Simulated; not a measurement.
HfS2 (R-3m) at 2 levels of theory

One geometry, relaxed with PBE+D3(BJ); plane waves with PAW potentials, scalar-relativistic. No spin polarisation. Gaps are the least over mesh and band path; pressure is positive in compression.

```cif
data_structure
_symmetry_space_group_name_H-M 'R-3m:H'
_symmetry_Int_Tables_number 166
_cell_length_a 3.6118
_cell_length_b 3.6118
_cell_length_c 17.7222
_cell_angle_alpha 90.000
_cell_angle_beta 90.000
_cell_angle_gamma 120.000
_cell_volume 200.21
loop_
_atom_site_label
_atom_site_type_symbol
_atom_site_symmetry_multiplicity
_atom_site_Wyckoff_symbol
_atom_site_fract_x
_atom_site_fract_y
_atom_site_fract_z
_atom_site_occupancy
Hf1 Hf 3 b 0.66667 0.33333 0.83333 1
S1 S 6 c 0.00000 0.00000 0.75136 1
```

```tsv
level	cutoff (eV)	k mesh	gap (eV)	pressure (GPa)
PBE+D3(BJ)	420	9×9×9	0.79	0.0
```

Question: What comes out on the same cell with LDA?

Answer:
```json
{"level": "LDA", "cutoff (eV)": "420", "k mesh": "9×9×9", "gap (eV)": "0.63", "pressure (GPa)": "-3.5"}
```

Spin-orbit coupling matters for the bands of heavy elements and is left out. The cell holds layers, chains or molecules whose binding is poorly described in rows without D3.

It was reached by relaxing an invented guess, and it needn't be the stable form of this composition.

Wall-clock times with 3 atoms in the input, where recorded: PBE+D3(BJ) cell relaxation, 15 s; LDA single point, 31 s; PBE+D3(BJ) single point, 31 s. They ran on one thread of Intel Xeon 6975P-C (Granite Rapids). This isn't a like-for-like benchmark. The hosts were shared, so the times are rough. The program was a development build.
